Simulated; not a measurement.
All numbers below come from an electronic-structure code, DFT PBE, scalar-relativistic, plane waves, PAW. All cells share a 420 eV cutoff and Γ-centred k meshes spaced at most about 0.3 Å⁻¹ (about 0.25 or finer for metals, 2π included). No spin polarisation in the final relaxations.

Temperature and zero-point effects are left out.

Two forms of TaAl₃N₄ were relaxed alike.

A.

```cif
data_structure
_symmetry_space_group_name_H-M 'P-6m2'
_symmetry_Int_Tables_number 187
_cell_length_a 2.8799
_cell_length_b 2.8799
_cell_length_c 10.6585
_cell_angle_alpha 90.000
_cell_angle_beta 90.000
_cell_angle_gamma 120.000
_cell_volume 76.55
loop_
_atom_site_label
_atom_site_type_symbol
_atom_site_symmetry_multiplicity
_atom_site_Wyckoff_symbol
_atom_site_fract_x
_atom_site_fract_y
_atom_site_fract_z
_atom_site_occupancy
Ta1 Ta 1 a 0.00000 0.00000 0.00000 1
Al1 Al 2 g 0.00000 0.00000 0.25739 1
Al2 Al 1 b 0.00000 0.00000 0.50000 1
N1 N 2 i 0.66667 0.33333 0.86321 1
N2 N 2 i 0.66667 0.33333 0.37819 1
```

B.

```cif
data_structure
_symmetry_space_group_name_H-M 'P-3m1'
_symmetry_Int_Tables_number 164
_cell_length_a 2.8781
_cell_length_b 2.8781
_cell_length_c 10.2752
_cell_angle_alpha 90.000
_cell_angle_beta 90.000
_cell_angle_gamma 120.000
_cell_volume 73.71
loop_
_atom_site_label
_atom_site_type_symbol
_atom_site_symmetry_multiplicity
_atom_site_Wyckoff_symbol
_atom_site_fract_x
_atom_site_fract_y
_atom_site_fract_z
_atom_site_occupancy
Ta1 Ta 1 a 0.00000 0.00000 0.00000 1
Al1 Al 1 b 0.00000 0.00000 0.50000 1
Al2 Al 2 c 0.00000 0.00000 0.26207 1
N1 N 2 d 0.33333 0.66667 0.14830 1
N2 N 2 d 0.33333 0.66667 0.61872 1
```

Question: Which is lower in energy, and by how much?

Answer: B is lower, by 277 meV/atom. A has Ta and Al ordered on tungsten carbide sites, space group P-6m2 (No. 187), 9.6 Å³/atom and a gap of 0.04 eV on its mesh; B has space group P-3m1 (No. 164), 9.2 Å³/atom and no gap. The denser one is the lower, and pressure would at first widen the difference. In A, Ta is surrounded by 6 N at 2.21 Å, 2 Al at 2.74 Å and 6 Ta at 2.88 Å; Al on a site of symmetry 3m has 6 N at 2.10 Å, 1 Al at 2.59 Å and 1 Ta at 2.74 Å; N on its first site is surrounded by 3 Al at 2.10 Å and 3 Ta at 2.21 Å; 2 more sites not described. In B, Ta has 6 N at 2.25 Å, 2 Al at 2.69 Å and 6 Ta at 2.88 Å; around Al on a site of symmetry -3m lie 6 N at 2.06 Å; N on its first site is surrounded by 3 Al at 2.03 Å and 3 Ta at 2.25 Å; 2 more sites not described. Both come from invented guesses.

Spin–orbit coupling, which can matter for Ta, is left out. Cells relaxed within their symmetry can be saddle points.

Cost: of two of the runs behind this (PBE cell relaxation; inputs of 8 atoms), the shorter needed 19 s of wall time and the longer 35 s, on one thread of Intel Xeon 6975P-C (Granite Rapids). Launch command: `dft run input.yaml --threads 1 --pin off --max-ram 2560MiB --backend cpu --events-out ev --progress --plain --runs-dir out`. The hosts were shared with other jobs. The program was a development build.
